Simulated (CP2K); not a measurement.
The system is CrN.

```
Cr N
1.0
     2.50869    0.00000    0.00000
     0.00000    2.50869    0.00000
     0.00000    0.00000    2.50869
Cr N
1 1
Direct
  0.50000 0.50000 0.50000
  0.00000 0.00000 0.00000
```

The cell was built by a generator and needn't be a form met in nature.

Base run:

```yaml
Program: CP2K 2026.2
Functional: LDA
Potentials_or_basis: GTH_POTENTIALS Cr GTH-PBE-q14; POTENTIAL_UZH N GTH-PBE-q5; TZVP-MOLOPT-SR-GTH, TZVP-MOLOPT-PBE-GTH basis
Density_cutoff: 9184 eV
k_mesh: 11 × 11 × 11
Occupations: fermi-dirac, width 0.05 eV
Spin: collinear spin, ferromagnetic start
Starting_moments: "[3.0, 0.0] μB"
```

Its results: pressure -17.6 GPa; site moments Cr +1.04; N -0.16 μB.

After a change of settings the same cell gave: pressure 14.9 GPa; site moments Cr +1.12; N -0.24 μB. Which change was it?
A. functional from LDA to PW91
B. functional from LDA to revPBE
C. functional from LDA to PBEsol
D. functional from LDA to BLYP

D.

BLYP binds less tightly than LDA, so the same cell stands under more pressure.

Caveats: the potentials were made for another functional, which shifts forces and pressure; the basis of atomic orbitals isn't converged, which shifts pressures, moduli and gaps; a cell with one magnetic atom can't hold antiferromagnetic order, which such compounds often take.

Runs at the PBE level aren't shown here.

Run times: 5 timed runs behind this (inputs of 2 atoms) took 2.8 to 6 min of wall time each (median 4.2 min), on one thread of Arm Neoverse V1. Launch command: `OMP_NUM_THREADS=1 cp2k.psmp -i crn_charges.inp -o crn_charges.out`. The hosts were shared with other jobs.
